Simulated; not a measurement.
## Two states of KMnF3

```
Mn F K
1.0
     4.21729   -0.00060    0.00857
    -0.00060    4.17926    0.03760
     0.00857    0.03760    4.24111
Mn F K
1 3 1
Direct
  0.53718 0.52632 0.49693
  0.99909 0.54444 0.52360
  0.47307 0.01012 0.51490
  0.46778 0.52583 0.98817
  0.99635 0.01387 0.01760
```

Method: r2SCAN; PAW, plane waves to 500 eV, 4×4×4 (shifted by 0.5, 0, 0.5 steps) mesh, gaussian occupations (width 0.2915 eV), atoms fixed.

State A: no moments (no spin polarisation). State B: Mn1 up (collinear spin).

Q: Compare the two self-consistent states.

A: State B is lower by 780.1 meV an atom at zero smearing; in free energy at this smearing B lies -754.1 meV an atom from A.

```tsv
state	free energy (meV/atom)	largest moment in a small sphere (μB)	net moment (μB/cell)	gap on mesh (eV)	pressure (GPa)	largest force (eV/Å)
A	754.1	0.00	0.00	metal	-10.1	1.85
B	0.0	4.06	5.00	2.69	-0.8	1.47
```

Origin: a strained cell with displaced atoms, so it need not be a known compound. Caveats: an odd or shifted mesh can miss the band edges, so this level's true gap may be smaller; wide smearing; odd electron count without spin polarisation, so a magnetic state may lie lower; the Fermi level lies in a narrow band between gaps, which spin or distortion may split; the k mesh is coarse if the cell is a metal; atoms or cell far from equilibrium.

Time and hardware: of two timed runs behind this (inputs of 5 atoms), the shorter took 11 s of wall time and the longer 51 s, on one thread (processor not recorded). The program was a development build.
